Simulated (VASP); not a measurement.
Crystal: SiP2.

```xyz
6
Lattice="-2.9992 2.9992 2.5624 2.9992 -2.9992 2.5624 2.9992 2.9992 -2.5624" Properties=species:S:1:pos:R:3 pbc="T T T"
Si    0.0000    0.0000    1.2812
Si    0.0000    0.0000    3.8435
P     1.0179    4.0172    0.0000
P     1.9813    1.0179    0.0000
P     1.9813   -1.0179    2.5624
P     1.0179    1.9813    2.5624
```

The cell was built by a generator and needn't be a form met in nature.

| Quantity | Value |
| --- | --- |
| Program | VASP 6.6.1 |
| Task | relaxation of cell and atoms |
| Functional | PBE |
| Potentials or basis | VASP PAW PBE potentials, release 64 (Si, P) |
| Cutoff | 520 eV |
| k mesh | 5 × 5 × 5 |
| Occupations | gaussian, width 0.15 eV |
| Spin | no spin polarisation |

At the start: pressure -1.3 GPa; volume 15.37 Å³/atom.

How do energy, volume and symmetry change on relaxing?

Over 21 steps the energy falls by 379.8 meV/atom and the volume is 15.05 Å³/atom (-2.1 %); space group I4/mcm (No. 140, to 0.05 Å).

The path:
| step | energy change (eV) | largest force (eV/Å) | pressure (GPa) | volume (Å³) |
| --- | --- | --- | --- | --- |
| 1 | 0.0000 | 0.6066 | -1.27 | 92.20 |
| 2 | -0.1503 | 0.7639 | -0.58 | 90.57 |
| 3 | -0.7514 | 1.2131 | 3.73 | 85.61 |
| 4 | -0.6497 | 3.1385 | 30.10 | 75.40 |
| 5 | -1.0891 | 1.1966 | 6.78 | 82.88 |
| 6 | -1.3772 | 0.2088 | 14.28 | 79.16 |
| 7 | -1.4006 | 0.0512 | 14.69 | 79.12 |
| 8 | -1.4357 | 0.5217 | 16.28 | 79.01 |
| 9 | -1.4843 | 0.5365 | 15.55 | 79.43 |
| 10 | -1.6191 | 0.5732 | 13.36 | 80.71 |
| 11 | -1.8375 | 0.6268 | 9.37 | 83.30 |
| 12 | -2.0868 | 0.6662 | 2.95 | 88.60 |
| 13 | -2.0189 | 0.5894 | -5.04 | 99.73 |
| 14 | -2.1435 | 0.6736 | -1.33 | 93.34 |
| 15 | -2.1442 | 0.6739 | -0.95 | 92.91 |
| 16 | -2.1713 | 0.5823 | -1.01 | 92.87 |
| 17 | -2.2301 | 0.3634 | -1.23 | 92.73 |
| 18 | -2.2634 | 0.0810 | -1.41 | 92.41 |
| 19 | -2.2651 | 0.1538 | -1.46 | 92.48 |
| 20 | -2.2751 | 0.1000 | -0.77 | 91.53 |
| 21 | -2.2788 | 0.0374 | 0.38 | 90.30 |

Final structure:
```cif
data_structure
_symmetry_space_group_name_H-M 'P 1'
_symmetry_Int_Tables_number 1
_cell_length_a 4.9278
_cell_length_b 4.9278
_cell_length_c 4.9278
_cell_angle_alpha 114.372
_cell_angle_beta 114.372
_cell_angle_gamma 100.060
_cell_volume 90.30
loop_
_atom_site_label
_atom_site_type_symbol
_atom_site_fract_x
_atom_site_fract_y
_atom_site_fract_z
_atom_site_occupancy
Si1 Si 0.25000 0.25000 0.00000 1
Si2 Si 0.75000 0.75000 0.00000 1
P1 P 0.64550 0.14550 0.79101 1
P2 P 0.14550 0.35450 0.50000 1
P3 P 0.35450 0.85450 0.20899 1
P4 P 0.85450 0.64550 0.50000 1
```

Time and hardware: the PBE cell relaxation behind this (6 atoms in its input) took 73 s of wall time on one MPI rank of Intel Xeon 6975P-C (Granite Rapids). Command: `mpirun -np 1 vasp_std > vasp.out`. The host was shared, so the time is rough.
